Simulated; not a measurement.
All numbers below come from an electronic-structure code, DFT PBE, scalar-relativistic, plane waves, PAW. Cutoff 420 eV, Γ-centred meshes of about 0.25 Å⁻¹ or finer for metals and 0.3 Å⁻¹ for insulators (2π included), Gaussian smearing. No spin polarisation.

Relaxed structures of Tl2Zn, with energies over the first row. Coordination counts all near atoms (those within 1.25 times the shortest distance at each site; a plus sign parts nearer from farther groups; a slash parts the counts of unlike sites).

```
#                  form                 sites  V (Å³/atom)           coordination  ΔE (meV/atom)
1                 P-6m2  Zn 2i; Tl 1f, 2g, 1a         27.1  Tl 12/3+9/6+6, Zn 6+6              0
2                I4/mmm          Zn 2a; Tl 4d         28.4           Tl 4+6, Zn 8              6
3                 P-6m2          Zn 1b; Tl 2i         27.5          Tl 10, Zn 6+6             27
4  Ni2In type, P6_3/mmc      Zn 2c; Tl 2d, 2a         27.2      Tl 3+8/14, Zn 3+8             29
5                P4/nmm      Zn 2c; Tl 2a, 2c         27.7       Tl 1+4/8+4, Zn 9             34
```

A further structure, relaxed alike:

```cif
data_structure
_symmetry_space_group_name_H-M 'P 1'
_symmetry_Int_Tables_number 1
_cell_length_a 4.9168
_cell_length_b 4.9168
_cell_length_c 3.5636
_cell_angle_alpha 90.000
_cell_angle_beta 90.000
_cell_angle_gamma 90.000
_cell_volume 86.15
loop_
_atom_site_label
_atom_site_type_symbol
_atom_site_fract_x
_atom_site_fract_y
_atom_site_fract_z
_atom_site_occupancy
Zn1 Zn 0.50000 0.50000 0.00000 1
Tl1 Tl 0.00000 0.50000 0.50000 1
Tl2 Tl 0.50000 0.00000 0.50000 1
```

Q: Place it among the others.

A: It is the highest, 48 meV/atom above row 1, with space group P4/mmm (No. 123) and 28.7 Å³/atom. Counting all near atoms, this cell has Tl 4+6, Zn 8+2 and row 1 has Tl 12/3+9/6+6, Zn 6+6. Around Zn lie 8 Tl at 3.04 Å and 2 Zn at 3.56 Å; Tl has 4 Zn at 3.04 Å and 6 Tl at 3.48–3.56 Å.

Even the lowest cell shown lies +0.13 eV/atom against the elements' standard structures at this level. For metals, differences of a few meV/atom aren't resolved. Spin–orbit coupling, which can matter for Tl, is left out. With atoms moved at random, row 3 (by 71 meV/atom) fell into a lower structure and row 2 came back. Row 1, row 4, row 5 and the further cell had no clear such test and can be saddle points. Some candidate types were left out of the draw beforehand, so a known form may be missing.

Time and hardware: 6 of the runs behind this (PBE cell relaxation; inputs of 3 to 6 atoms) took 37 s to 5.4 min of wall time each (median 43 s), on one thread of Intel Xeon 6975P-C (Granite Rapids). Launch command: `dft run input.yaml --threads 1 --pin off --max-ram 2560MiB --backend cpu --events-out ev --progress --plain --runs-dir out`. The hosts were shared with other jobs. The program was a development build.
